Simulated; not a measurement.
Pressure against volume in TaTl3Ag3

It was reached by relaxing an invented guess, and it needn't be the stable form of this composition.

Computed with an electronic-structure code, DFT PBE, scalar-relativistic, plane waves, PAW. The final run on the 7-atom cell used 420 eV, a Γ-centred 6×6×8 mesh, 0.10 eV smearing and no spin polarisation.

Space group P-6m2 (No. 187). a = 6.224 Å, b = 6.224 Å, c = 4.811 Å, α = 90.00°, β = 90.00°, γ = 120.00°
```tsv
atom	site	symmetry	x	y	z
Ta	1f	-6m2	0.6667	0.3333	0.5000
Tl	3k	mm2	0.1695	0.8305	0.5000
Ag	3j	mm2	0.8218	0.1782	0.0000
```

The cell was set to several volumes, with shape and atoms relaxed at each where symmetry leaves them free. Pressure is positive in compression, and energies count from the lowest row. No row has a gap on its mesh.

| row | V (Å³/atom) | P (GPa) | ΔE (meV/atom) |
| --- | --- | --- | --- |
| 1 | 20.287 | 11.92 | 88.9 |
| 2 | 20.979 | ? | ? |
| 3 | 21.671 | 4.77 | 19.0 |
| 4 | 22.362 | 2.13 | 4.4 |
| 5 | 23.054 | 0.00 | 0.0 |
| 6 | 23.745 | -1.72 | 3.9 |
| 7 | 24.437 | -3.09 | 14.5 |
| 8 | 25.359 | -4.46 | 36.7 |

Problem. Find B = −V·ΔP/ΔV from rows 4 and 6 and from rows 1 and 3, and from the two its slope B′ and its value B0 at zero pressure.

Solution. Rows 4 and 6 give −(22.362 + 23.745)/2 × (-1.72 − (2.13))/(23.745 − 22.362) = 64.2 GPa at a mean pressure of 0.20 GPa. Rows 1 and 3 give −(20.287 + 21.671)/2 × (4.77 − (11.92))/(21.671 − 20.287) = 108.4 GPa at a mean pressure of 8.34 GPa. So B′ = (108.4 − 64.2)/(8.34 − (0.20)) = 5.43 and B0 = 64.2 − 5.43 × (0.20) = 63.1 GPa. A third-order Birch–Murnaghan fit to all the energies gives B0 = 63.8 GPa and B′ = 6.1.

Problem. Estimate the pressure and energy of row 2.

Solution. From row 5, V0 = 23.054 × (1 + (0.00)/63.1) = 23.054 Å³/atom. Murnaghan's form P = (B0/B′)·[(V0/V)^B′ − 1] gives (63.1/5.43) × [(23.054/20.979)^5.43 − 1] = 7.77 GPa; the computed pressure is 7.97 GPa, so the estimate is off by -0.20 GPa. The work of compression from row 3, with the mean of the two pressures, gives ΔE = 19.0 + (7.77 + 4.77)/2 × (21.671 − 20.979)/160.2 × 1000 = 46.1 meV/atom (1 eV/Å³ = 160.2 GPa); the computed value is 46.3 meV/atom.

Spin–orbit coupling, which can matter for Ta and Tl, is left out. All volumes keep the k mesh of the relaxed cell. A later test with randomly moved atoms came back to the same energy, though modes that don't fit the test's cell weren't probed.

Wall time of the runs with 7 atoms in the input, where recorded: PBE cell relaxation (2 runs), 58 s to 4.7 min each; PBE fixed-volume relaxation (7 runs), 4.2 to 4.6 min each. They ran on one thread of Intel Xeon at 2.5 GHz (Skylake/Cascade Lake). Launch command: `dft run input.yaml --threads 1 --pin off --max-ram 2560MiB --backend cpu --events-out ev --progress --plain --runs-dir out`. The times give a sense of scale, and aren't a controlled comparison. The hosts were shared with other jobs. The program was a development build.
